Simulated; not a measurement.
**Si started on an Al site and Al started in the widest void in spinel ZnAl2O4, 57 atoms, charge +1**

Wanted: geometry, frontier levels and spin of the defect cell, compared across PBEsol and r²SCAN.

Method: density functional theory, PAW datasets, plane waves.

## 1. Starting point

57 atoms (8 Zn, 16 Al, 32 O, 1 Si); a = 8.091 Å, b = 8.091 Å, c = 8.091 Å, α = 90.00°, β = 90.00°, γ = 90.00°. All atoms were shaken off their sites by about 0.02 Å along each axis. Defect site 1: (0.500, 0.500, 0.500). Defect site 2: (0.639, 0.375, 0.375). Starting moments add up to 1 μB.

Steps to follow: (2) PBEsol relaxation at the single k point (¼, ¼, ¼), on 8 threads of Intel Xeon Platinum 8259CL at 2.50GHz; (3) r²SCAN single point at the single k point (¼, ¼, ¼), on 8 threads of Intel Xeon Platinum 8259CL at 2.50GHz.

## 2. Relaxing the atoms with PBEsol

File in.yaml:

```yaml
crystal:
  lattice:
    - [8.090807, 0.000000, 0.000000]
    - [0.000000, 8.090807, 0.000000]
    - [0.000000, 0.000000, 8.090807]
  atoms:
    - { symbol: Zn, position: [0.875954, 0.374250, 0.374044], spin: 0.091 }
    - { symbol: Zn, position: [0.373679, 0.875816, 0.375444] }
    - { symbol: Zn, position: [0.375053, 0.375673, 0.875163] }
    - { symbol: Zn, position: [0.122563, 0.127557, 0.123499] }
    - { symbol: Zn, position: [0.871063, 0.873016, 0.872380] }
    - { symbol: Zn, position: [0.622271, 0.624854, 0.120828] }
    - { symbol: Zn, position: [0.624430, 0.125012, 0.621874] }
    - { symbol: Zn, position: [0.125512, 0.621774, 0.624219] }
    - { symbol: Al, position: [0.499440, 0.002307, 0.000271] }
    - { symbol: Al, position: [0.748846, 0.254777, 0.998053] }
    - { symbol: Al, position: [0.749088, 0.999193, 0.254519] }
    - { symbol: Al, position: [0.998931, 0.497458, 0.996579] }
    - { symbol: Al, position: [0.253892, 0.750363, 0.996453] }
    - { symbol: Al, position: [0.993807, 0.003256, 0.499972] }
    - { symbol: Al, position: [0.247103, 0.245118, 0.499491] }
    - { symbol: Al, position: [0.249070, 0.497913, 0.251597] }
    - { symbol: Al, position: [0.496755, 0.251207, 0.252326], spin: 0.091 }
    - { symbol: Al, position: [0.751264, 0.750661, 0.498653] }
    - { symbol: Al, position: [0.248259, 0.002214, 0.747893] }
    - { symbol: Al, position: [0.750472, 0.491106, 0.750961] }
    - { symbol: Al, position: [0.001586, 0.746942, 0.248297] }
    - { symbol: Al, position: [0.001056, 0.251212, 0.745343] }
    - { symbol: Al, position: [0.501976, 0.752928, 0.746319] }
    - { symbol: Al, position: [0.638420, 0.378454, 0.374401], spin: 0.091 }
    - { symbol: O, position: [0.510093, 0.012890, 0.239120] }
    - { symbol: O, position: [0.735830, 0.234494, 0.234116], spin: 0.091 }
    - { symbol: O, position: [0.512807, 0.236587, 0.015596] }
    - { symbol: O, position: [0.734762, 0.011606, 0.013988] }
    - { symbol: O, position: [0.016119, 0.513860, 0.235165] }
    - { symbol: O, position: [0.233082, 0.737428, 0.235202] }
    - { symbol: O, position: [0.015454, 0.738417, 0.016614] }
    - { symbol: O, position: [0.237620, 0.513113, 0.012395] }
    - { symbol: O, position: [0.015430, 0.011655, 0.739056] }
    - { symbol: O, position: [0.239560, 0.239323, 0.740747] }
    - { symbol: O, position: [0.014025, 0.233335, 0.519560] }
    - { symbol: O, position: [0.237097, 0.016459, 0.513209] }
    - { symbol: O, position: [0.261703, 0.270680, 0.264173] }
    - { symbol: O, position: [0.484565, 0.484120, 0.264967], spin: 0.091 }
    - { symbol: O, position: [0.488030, 0.266025, 0.487409], spin: 0.091 }
    - { symbol: O, position: [0.269480, 0.484958, 0.483693], spin: 0.091 }
    - { symbol: O, position: [0.517192, 0.513968, 0.737085], spin: 0.091 }
    - { symbol: O, position: [0.735497, 0.737054, 0.737267] }
    - { symbol: O, position: [0.515184, 0.739382, 0.511538], spin: 0.091 }
    - { symbol: O, position: [0.738972, 0.511574, 0.517026], spin: 0.091 }
    - { symbol: O, position: [0.765742, 0.761171, 0.267897] }
    - { symbol: O, position: [0.984632, 0.980258, 0.260411] }
    - { symbol: O, position: [0.986625, 0.766292, 0.485030] }
    - { symbol: O, position: [0.766038, 0.985090, 0.485417] }
    - { symbol: O, position: [0.764437, 0.264420, 0.761334] }
    - { symbol: O, position: [0.987216, 0.486669, 0.765660] }
    - { symbol: O, position: [0.980795, 0.264415, 0.986650] }
    - { symbol: O, position: [0.759790, 0.485866, 0.984114] }
    - { symbol: O, position: [0.264732, 0.764674, 0.768033] }
    - { symbol: O, position: [0.488091, 0.985731, 0.761819] }
    - { symbol: O, position: [0.485929, 0.766632, 0.985932] }
    - { symbol: O, position: [0.262813, 0.988462, 0.980773] }
    - { symbol: Si, position: [0.504450, 0.499367, 0.503359], spin: 0.091 }
  symmetry: { detect: false }
kpoints:
  mp_grid: { grid: [1, 1, 1], shift: [0.25, 0.25, 0.25] }
hamiltonian:
  xc: pbesol
total_charge: 1
magnetization:
  spin_polarized: true
scf:
  occupations: { method: fermi_dirac, width: 0.01 }
relax:
  f_tol: 0.03
  max_steps: 80
  escape_saddle: false
  adjacent_minimum: "off"
output:
  forces: true
  eigenvalues: true
  populations: true
  charged_corrections: { epsilon: 8.5 }
```

On the command line:

```
> dft run in.yaml --threads 8 --pin off --max-ram 13300MiB --runs-dir r --events-out ev --progress --plain
```

Standard output:

```text
Pseudopotentials: kind: paw
Functional definition: PBEsol
  exchange = pbesol_x
  correlation = pbesol_c
Crystal: 57 atoms, lattice volume = 529.634 Å³
Basis set: ecut = 420 eV, 10395 PW (Γ), exchange–correlation on 120×120×120 points (8 copies of the dense FFT grid, shifted against one another)
Bands: 228, of which v1, the nominal top of the filled ones, is band 170 counted from 1 (169 counted from 0)
Symmetry: 1 space group operations
k-points: 1
Non-local potential: Zn, projectors of the file, l = 0: 2, l = 1: 2, l = 2: 3, l = 3: 1
Non-local potential: Al, projectors of the file, l = 0: 2, l = 1: 2, l = 2: 1
Non-local potential: O, projectors of the file, l = 0: 2, l = 1: 2, l = 2: 1
Non-local potential: Si, projectors of the file, l = 0: 2, l = 1: 2, l = 2: 2
PAW form: soft (Blöchl's): semilocal exchange-correlation on the pseudo side does not see the compensation charge
PAW frozen core: Zn, regenerated for the run's functional, and the local potential with it (the file was generated under x = pbe(κ = 0.804, μ = 0.2195149727645171), c = pbe(β = 0.06672455060314922))
PAW frozen core: Al, regenerated for the run's functional, and the local potential with it (the file was generated under x = pbe(κ = 0.804, μ = 0.2195149727645171), c = pbe(β = 0.06672455060314922))
PAW frozen core: O, regenerated for the run's functional, and the local potential with it (the file was generated under x = pbe(κ = 0.804, μ = 0.2195149727645171), c = pbe(β = 0.06672455060314922))
PAW frozen core: Si, regenerated for the run's functional, and the local potential with it (the file was generated under x = pbe(κ = 0.804, μ = 0.2195149727645171), c = pbe(β = 0.06672455060314922))
PAW one-centre angular grid: Zn, 590 points (default); XC on 64 Gauss nodes
PAW one-centre angular grid: Al, 110 points (default); XC on 64 Gauss nodes
PAW one-centre angular grid: O, 110 points (default); XC on 64 Gauss nodes
PAW one-centre angular grid: Si, 110 points (default); XC on 64 Gauss nodes
Initial density: superposition of atomic densities (chi_scale 0.1, normalization cell, long waves kept (reshape's long-wave potential 0.33 eV rms))
Starting moments: Σ|m| = 1.001 μB on 11 of 57 sites
Initial wavefunctions: pseudopotential atomic-orbital guess
Functional: x = pbesol(κ = 0.804, μ = 0.12345679012345678), c = pbesol(β = 0.046)
SCF iter   1: F=—  HF=-53290.173895 eV  |F-HF|=—  |Δ(HF+E_count)|=         —  Δρ=6.19e-2 (↑6.19e-2 ↓6.17e-2)  dr2=6.51e1  dr2_m=2.01e-1  M=0.994 μB ∫|m|=1.038 μB  β_m=0.30  ethr=3.10e-3  ⟨swp⟩=6.0  Hψ=2022  notcnv=0  defer=74
preconditioner: auto → Resta (q_TF=auto, 2.533 Å⁻¹)  ε∞=4.0  [insulator: Δε(μ)=0.117 eV  Ē_g=17.128 eV  σ=0.010 eV  W_gap=0.99  n_scr=146 (ndim 8)  ℏωp=29.7 eV  f_vac=0.000  D(μ)=0.58/eV (n_scr^D=0)  ε∞_Penn≈4.0]
spin=Collinear: Resta preconditioning applied to the charge; magnetization (m = ρ↑ − ρ↓) channel mixes plain (no charge-response kernel on spin).
SCF iter   2: F=—  HF=-53274.202239 eV  |F-HF|=—  |Δ(HF+E_count)|=    1.60e1  Δρ=3.40e-2 (↑3.40e-2 ↓3.35e-2)  dr2=2.11e1  dr2_m=7.82e-2  M=1.000 μB ∫|m|=1.046 μB  β_m=0.30  ethr=3.10e-3  ⟨swp⟩=2.0  Hψ=816  notcnv=0  defer=102
SCF iter   3: F=—  HF=-53267.386481 eV  |F-HF|=—  |Δ(HF+E_count)|=    6.82e0  Δρ=1.29e-2 (↑1.29e-2 ↓1.26e-2)  dr2=1.83e0  dr2_m=3.13e-2  M=1.000 μB ∫|m|=1.072 μB  β_m=0.30  ethr=3.10e-3  ⟨swp⟩=3.0  Hψ=715  notcnv=0  defer=102
SCF iter   4: F=—  HF=-53266.586231 eV  |F-HF|=—  |Δ(HF+E_count)|=   8.00e-1  Δρ=5.26e-3 (↑4.99e-3 ↓5.26e-3)  dr2=3.27e-1  dr2_m=1.66e-2  M=1.000 μB ∫|m|=1.071 μB  β_m=0.30  ethr=5.41e-4  ⟨swp⟩=2.0  Hψ=812  notcnv=0  defer=102
SCF iter   5: F=—  HF=-53266.710072 eV  |F-HF|=—  |Δ(HF+E_count)|=   1.24e-1  Δρ=3.90e-3 (↑3.90e-3 ↓3.83e-3)  dr2=1.42e-1  dr2_m=8.96e-3  M=1.000 μB ∫|m|=1.079 μB  β_m=0.30  ethr=9.65e-5  ⟨swp⟩=3.0  Hψ=644  notcnv=0  defer=102
SCF iter   6: F=—  HF=-53266.694176 eV  |F-HF|=—  |Δ(HF+E_count)|=   1.59e-2  Δρ=2.57e-3 (↑2.57e-3 ↓2.49e-3)  dr2=5.45e-2  dr2_m=5.58e-3  M=1.000 μB ∫|m|=1.087 μB  β_m=0.30  ethr=4.19e-5  ⟨swp⟩=2.0  Hψ=541  notcnv=0  defer=102
SCF iter   7: F=—  HF=-53266.699133 eV  |F-HF|=—  |Δ(HF+E_count)|=   4.96e-3  Δρ=1.25e-3 (↑1.25e-3 ↓1.14e-3)  dr2=8.20e-3  dr2_m=3.62e-3  M=1.000 μB ∫|m|=1.094 μB  β_m=0.30  ethr=1.61e-5  ⟨swp⟩=2.0  Hψ=644  notcnv=0  defer=102
Mixer restart at iter 7: flushing history
spin-set hold released at iteration 7 (site moments contracting): the magnetisation degrees of freedom join the quasi-Newton model from the next iteration; the mixer history was flushed
SCF iter   8: F=—  HF=-53266.699029 eV  |F-HF|=—  |Δ(HF+E_count)|=   1.04e-4  Δρ=8.97e-4 (↑8.97e-4 ↓8.28e-4)  dr2=3.61e-3  dr2_m=2.16e-3  M=1.000 μB ∫|m|=1.100 μB  β_m=0.65  ethr=2.42e-6  ⟨swp⟩=2.0  Hψ=496  notcnv=0  defer=102
SCF iter   9: F=—  HF=-53266.700581 eV  |F-HF|=—  |Δ(HF+E_count)|=   1.55e-3  Δρ=1.72e-4 (↑1.71e-4 ↓1.72e-4)  dr2=1.77e-4  dr2_m=8.96e-5  M=1.000 μB ∫|m|=1.118 μB  β_m=0.65  ethr=1.06e-6  ⟨swp⟩=2.5  Hψ=709  notcnv=0  defer=102
SCF iter  10: F=—  HF=-53266.700667 eV  |F-HF|=—  |Δ(HF+E_count)|=   8.65e-5  Δρ=1.22e-4 (↑1.11e-4 ↓1.22e-4)  dr2=1.09e-4  dr2_m=3.04e-5  M=1.000 μB ∫|m|=1.121 μB  β_m=0.70  ethr=5.21e-8  ⟨swp⟩=2.0  Hψ=698  notcnv=0  defer=102
SCF iter  11: F=—  HF=-53266.700692 eV  |F-HF|=—  |Δ(HF+E_count)|=   2.48e-5  Δρ=5.57e-5 (↑5.44e-5 ↓5.57e-5)  dr2=3.27e-5  dr2_m=7.04e-6  M=1.000 μB ∫|m|=1.122 μB  β_m=0.69  ethr=3.21e-8  ⟨swp⟩=2.0  Hψ=661  notcnv=0  defer=102
SCF iter  12: F=—  HF=-53266.700697 eV  |F-HF|=—  |Δ(HF+E_count)|=   5.09e-6  Δρ=1.96e-5 (↑1.29e-5 ↓1.96e-5)  dr2=2.88e-6  dr2_m=5.97e-7  M=1.000 μB ∫|m|=1.123 μB  β_m=0.62  ethr=6.64e-9  ⟨swp⟩=15.5  Hψ=2795  notcnv=0
SCF iter  13: F=-53266.700697 eV  HF=-53266.700697 eV  |F-HF|=4.61e-8  |Δ(HF+E_count)|=   1.48e-7  Δρ=5.20e-6 (↑5.20e-6 ↓4.72e-6)  dr2=2.31e-7  dr2_m=5.90e-8  M=1.000 μB ∫|m|=1.123 μB  ethr=8.49e-10  ⟨swp⟩=4.0  Hψ=1417  notcnv=0
SCF 1 converged in 13 iterations: F = -53266.700697 eV  dr2 = 2.31e-7
relax step   1: F+E_penalty+E_count = -53266.70069701 eV  Δ(F+E_penalty+E_count) = +0.000e0 eV  max|allowed force component| = 1.212e1 eV/Å  Δτ_max = 0.0000 Å  (13 SCF iters, dr2 threshold 2.25e-5 eV, accepted)
[... from here on, the SCF cycles and remarks between the steps are left out ...]
relax step   2: F+E_penalty+E_count = -53273.81251957 eV  Δ(F+E_penalty+E_count) = -7.112e0 eV  max|allowed force component| = 5.913e0 eV/Å  Δτ_max = 0.1745 Å  (9 SCF iters, dr2 threshold 1.00e-4 eV, accepted)
relax step   3: F+E_penalty+E_count = -53277.67891993 eV  Δ(F+E_penalty+E_count) = -3.866e0 eV  max|allowed force component| = 2.349e0 eV/Å  Δτ_max = 0.1962 Å  (8 SCF iters, dr2 threshold 1.00e-4 eV, accepted)
relax step   4: F+E_penalty+E_count = -53279.01757583 eV  Δ(F+E_penalty+E_count) = -1.339e0 eV  max|allowed force component| = 1.816e0 eV/Å  Δτ_max = 0.2000 Å  (7 SCF iters, dr2 threshold 1.00e-4 eV, accepted)
relax step   5: F+E_penalty+E_count = -53279.50443573 eV  Δ(F+E_penalty+E_count) = -4.869e-1 eV  max|allowed force component| = 1.122e0 eV/Å  Δτ_max = 0.1549 Å  (7 SCF iters, dr2 threshold 1.00e-4 eV, accepted)
relax step   6: F+E_penalty+E_count = -53278.35252157 eV  Δ(F+E_penalty+E_count) = +1.152e0 eV  max|allowed force component| = 1.712e0 eV/Å  Δτ_max = 0.2000 Å  (7 SCF iters, dr2 threshold 1.00e-4 eV, rejected (line search))
relax step   7: F+E_penalty+E_count = -53279.64833947 eV  Δ(F+E_penalty+E_count) = -1.439e-1 eV  max|allowed force component| = 3.291e-1 eV/Å  Δτ_max = 0.1000 Å  (11 SCF iters, accepted)
relax step   8: F+E_penalty+E_count = -53279.64022859 eV  Δ(F+E_penalty+E_count) = +8.111e-3 eV  max|allowed force component| = 2.502e-1 eV/Å  Δτ_max = 0.0486 Å  (7 SCF iters, dr2 threshold 9.31e-6 eV, rejected (line search))
relax step   9: F+E_penalty+E_count = -53279.66111001 eV  Δ(F+E_penalty+E_count) = -1.277e-2 eV  max|allowed force component| = 8.105e-2 eV/Å  Δτ_max = 0.0243 Å  (8 SCF iters, accepted)
relax step  10: F+E_penalty+E_count = -53279.66230100 eV  Δ(F+E_penalty+E_count) = -1.191e-3 eV  max|allowed force component| = 3.423e-2 eV/Å  Δτ_max = 0.0182 Å  (8 SCF iters, accepted)
relax step  11: F+E_penalty+E_count = -53279.66276606 eV  Δ(F+E_penalty+E_count) = -4.651e-4 eV  max|allowed force component| = 3.473e-2 eV/Å  Δτ_max = 0.0117 Å  (8 SCF iters, accepted)
relax step  12: F+E_penalty+E_count = -53279.66287484 eV  Δ(F+E_penalty+E_count) = -1.088e-4 eV  max|allowed force component| = 1.273e-2 eV/Å  Δτ_max = 0.0043 Å  (7 SCF iters, accepted)
SCF converged after 7 iterations
Magnetization: 1.0000 μB (170.0000 up, 169.0000 down)
Absolute magnetization: 1.0558 μB (∫|ρ↑−ρ↓|, with the PAW one-centre terms)
Spin contamination: 0.0019 ħ² per cell (⟨S²⟩ above its minimum at these occupations)
Per-site moments (μB) at R_I (Å): [(0.03678511575917538, 0.7667944541294928), (0.0005696964603313185, 0.7850543044073381), (0.0005687538292161067, 0.7850734123961767), (0.0004375983071459821, 0.7909868688619031), (0.0007500223151899778, 0.7940862263719305), (0.003076322093275391, 0.7966920850419759), (0.0030142788551225964, 0.7967180551377699), (0.000252220789653974, 0.7823325517389641), (-3.84004 [...]
Free energy (F): -53279.662875 eV
Harris-Foulkes:  -53279.662875 eV  (|F-HF|=1.75e-10)
Internal energy: -53279.662875 eV  (E = F + TS)
E sigma→0 (E₀):  -53279.662875 eV
Fermi energy:    12.254324 eV
--- Per-component energies (eV) ---
  E_band       = 634.041843
  E_kinetic    = 7220.373656
  E_local      = -24660.841713  (includes V_loc(G=0)·N_el)
  E_nonlocal   = 6684.596611
  E_hartree    = 9903.779871
  E_xc         = -4142.286369
  E_vxc        = -3980.648656  (∫ρ·V_xc dr)
  E_paw        = -27022.026089  (= ΣΔE_a)
  E_vpaw       = -4437.073734  (= ΣTr[D̂ρ^β])
  E_aug_tail   = 0.077180  (compensation charges beyond the density's cutoff)
  E_ewald      = -21271.181859
  E_core_change = 7.845838  (= ΣΔE_core)
  E_smearing   = -0.000000  (= −TS)
  E_closure    = -0.000000  (closes the sum)
  E_deformation_potential = 17.545501  (in the stress; not in F)
  Σ components = -53279.662875   (vs F -53279.662875, Δ=0.00e0)
--- Forces (eV/Å), atoms counted from 1 ---
  atom   1  Zn     0.00749203    -0.00266354    -0.00182207
  atom   2  Zn     0.00274482    -0.00042266    -0.00007487
[... 14 atoms left out ...]
  atom  17  Al     0.00362834    -0.00016105     0.00012492
  atom  18  Al     0.00012405     0.00608589     0.00072956
[... 1 atom left out ...]
  atom  20  Al    -0.00062187     0.00031546     0.00454690
[... 3 atoms left out ...]
  atom  24  Al    -0.00673075    -0.01272017    -0.01272826
[... 1 atom left out ...]
  atom  26  O      0.00289263    -0.00507114    -0.00675145
[... 11 atoms left out ...]
  atom  38  O     -0.00027053     0.00379936     0.00166368
  atom  39  O     -0.00046256     0.00118282     0.00370399
  atom  40  O      0.00671936     0.00247100     0.00158422
  atom  41  O      0.00095806    -0.00190416    -0.00264424
[... 1 atom left out ...]
  atom  43  O      0.00083434    -0.00260788    -0.00229544
  atom  44  O     -0.00372539     0.00298141     0.00292764
[... 12 atoms left out ...]
  atom  57  Si    -0.01270840     0.00502611     0.00593701
  max |Σ_I F_I| component: 3.89e-5 eV/Å
--- Charged-cell corrections in eV (Makov–Payne, q = +1.000 e, ε = 8.500) ---
  F (periodic)     = -53279.662875  (uncorrected; the corrections below are reported, never added to it)
  E_corr1          = +0.297041  (monopole, q²α_M/2εL)
  F Makov-Payne    = -53279.365834  (F + E_corr1; no measured alignment; for a localised charge, not one spread in a band: unchecked)
--- Band table (eV) ---
  k-point 0 ↑: bands = [... 157 lower levels ..., "7.0764", "7.1280", "7.2194", "7.2261", "7.2428", "7.2659", "7.3462", "7.4079", "7.4690", "7.6104", "7.6556", "10.1120", "11.9952", "12.9844", "13.2665", "13.9433", "14.2584", "14.3611", "14.4836", "14.7658", "15.1621", "15.2266", "15.3188", "15.4511", ... 47 higher levels ...]
[... 1 line left out ...]
--- Relaxed structure (12 steps of the walk, 10 accepted, 0 SCFs on fresh bases) ---
  F+E_penalty+E_count = -53279.66287484 eV   max|allowed force component| = 1.273e-2 eV/Å
  atoms:
    - { symbol: Zn, position: [0.9188547596354089, 0.3685915187997078, 0.368256231373339] }
    - { symbol: Zn, position: [0.3687591223951553, 0.8789854004179911, 0.37155597260550166] }
[... 14 atoms left out ...]
    - { symbol: Al, position: [0.47146191199297904, 0.22287035852699721, 0.22262304262280969] }
[... 6 atoms left out ...]
    - { symbol: Al, position: [0.6346681921136379, 0.4001562920860665, 0.39964314576107957] }
[... 13 atoms left out ...]
    - { symbol: O, position: [0.4848886795354454, 0.4595029123879924, 0.22342201339084894] }
    - { symbol: O, position: [0.4849448755909672, 0.22387348555908193, 0.45927208267988395] }
    - { symbol: O, position: [0.2569771564886344, 0.4934733056608228, 0.4931980987766344] }
    - { symbol: O, position: [0.5037787512680181, 0.5286649941869707, 0.7484835438136019] }
[... 1 atom left out ...]
    - { symbol: O, position: [0.5037675325995471, 0.7488576313029641, 0.5284262472097471] }
    - { symbol: O, position: [0.7844298546892188, 0.5273885051457063, 0.5271814668534258] }
[... 12 atoms left out ...]
    - { symbol: Si, position: [0.45364645436896245, 0.5436874494439917, 0.5433198151335953] }
--- Löwdin populations: 57 sites ---
  site symbol       q [e]    m [muB]
     0     Zn     10.5725     0.1196
     1     Zn     10.4764     0.0024
[... 14 atoms left out ...]
    16     Al      1.8017     0.0028
[... 6 atoms left out ...]
    23     Al      2.3959     0.3187
[... 13 atoms left out ...]
    37      O      6.8646     0.0086
    38      O      6.8646     0.0085
    39      O      6.7916     0.0035
    40      O      6.8073     0.0013
[... 1 atom left out ...]
    42      O      6.8073     0.0013
    43      O      6.8564     0.0928
[... 12 atoms left out ...]
    56     Si      2.9159     0.0160
  spilling = 0.008589 (of n_electrons = 339.000000)
```

Run time: 87 s. Hardware: 8 threads of Intel Xeon Platinum 8259CL at 2.50GHz, shared host; peak memory 1.7 GiB.

The walk:

```
accepted step  energy change (eV)  largest force component (eV/Å)  SCF cycles
            1               0.000                          12.118          13
            2              -7.112                           5.913           9
            3             -10.978                           2.349           8
            4             -12.317                           1.816           7
            5             -12.804                           1.122           7
            6             -12.948                           0.329          11
            7             -12.960                           0.081           8
            8             -12.962                           0.034           8
            9             -12.962                           0.035           8
           10             -12.962                           0.013           7
```

Largest shifts, less the median shift:

```
atom  shift (Å)      dx      dy      dz
Si57      0.635  -0.411   0.358   0.324
 O39      0.411  -0.025  -0.342  -0.227
 O44      0.398   0.367   0.127   0.083
 O38      0.390   0.002  -0.200  -0.335
Al17      0.390  -0.205  -0.230  -0.239
 Zn1      0.353   0.347  -0.046  -0.046
Al24      0.272  -0.031   0.175   0.205
 Zn8      0.195  -0.127   0.115   0.094
```

Neighbours of the placed atom Si57, before and after:

```
atom  before (Å)  after (Å)  own shift (Å)
 O40       1.911      1.692          0.145
 O43       1.945      1.713          0.182
 O41       1.898      1.713          0.186
Al24       1.795      2.201          0.271
Al23       2.841      2.555          0.169
 O44       1.903      2.683          0.398
 O39       1.897      2.687          0.411
 O38       1.939      2.688          0.391
```

Top filled level 11.995 eV, lowest empty level 12.513 eV: 0.52 eV apart at the single k point (¼, ¼, ¼).

Largest Löwdin moments: Al24 +0.32, O26 +0.12, Zn1 +0.12, O44 +0.09, O29 +0.03, O35 +0.03.

[end of part 1 of 2]
